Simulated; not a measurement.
All numbers below come from an electronic-structure code, DFT PBE, scalar-relativistic, plane waves, PAW. Plane waves to 420 eV, a 12×12×14 mesh through Γ for the 8-atom cell and 0.10 eV Gaussian smearing; no spin polarisation.

Formation energies are uncorrected and refer to the elements' standard structures at the same level (N₂, O₂ as molecules).

Task: Propose a candidate for a hexagonal metal with formula Ti4NO3, with a formation energy near −2.21 eV/atom and a density near 5.37 g/cm³, in a cell of 8 atoms.

Result: Ti4NO3, space group P-6m2 (No. 187). Ti on a site of symmetry mm2 is surrounded by 2 N at 2.12 Å, 4 O at 2.17 Å and 8 Ti at 2.77–2.93 Å; Ti on a site of symmetry -6m2 is surrounded by 6 O at 2.15 Å and 8 Ti at 2.78–2.85 Å; around N lie 6 Ti at 2.12 Å; O is surrounded by 6 Ti at 2.15–2.17 Å.

Space group P-6m2 (No. 187). a = 5.700 Å, b = 5.700 Å, c = 2.785 Å, α = 90.00°, β = 90.00°, γ = 120.00°
| atom | site | symmetry | x | y | z |
| --- | --- | --- | --- | --- | --- |
| Ti | 3j | mm2 | 0.3245 | 0.1622 | 0.0000 |
| Ti | 1c | -6m2 | 0.3333 | 0.6667 | 0.0000 |
| N | 1b | -6m2 | 0.0000 | 0.0000 | 0.5000 |
| O | 3k | mm2 | 0.0012 | 0.5006 | 0.5000 |

| Item | Value |
| --- | --- |
| Volume per atom | 9.80 Å³ |
| Density | 5.37 g/cm³ |
| Formation energy | −2.21 eV/atom |
| Gap on the 12×12×14 mesh of the 8-atom cell | 0 eV (a metal) |

The structure comes from a generated guess, relaxed at this level; another structure or a mixture of phases may lie lower. The answer needn't be unique; the calculation gave this one.

An odd number of electrons in the primitive cell allows no gap without spin; a larger cell or a magnetic state could open one. A structure relaxed within its symmetry needn't be a true minimum.

Wall-clock times with 8 atoms in the input, where recorded: PBE single point, 50 s; PBE cell relaxation (3 runs), 3.2 to 8 min each. They ran on one thread of Intel Xeon at 2.5 GHz (Skylake/Cascade Lake). Launch command: `dft run input.yaml --threads 1 --pin off --max-ram 2560MiB --backend cpu --events-out ev --progress --plain --runs-dir out`. Each time covers all that its run computed. The hosts were shared, so the times are rough. The program was a development build.
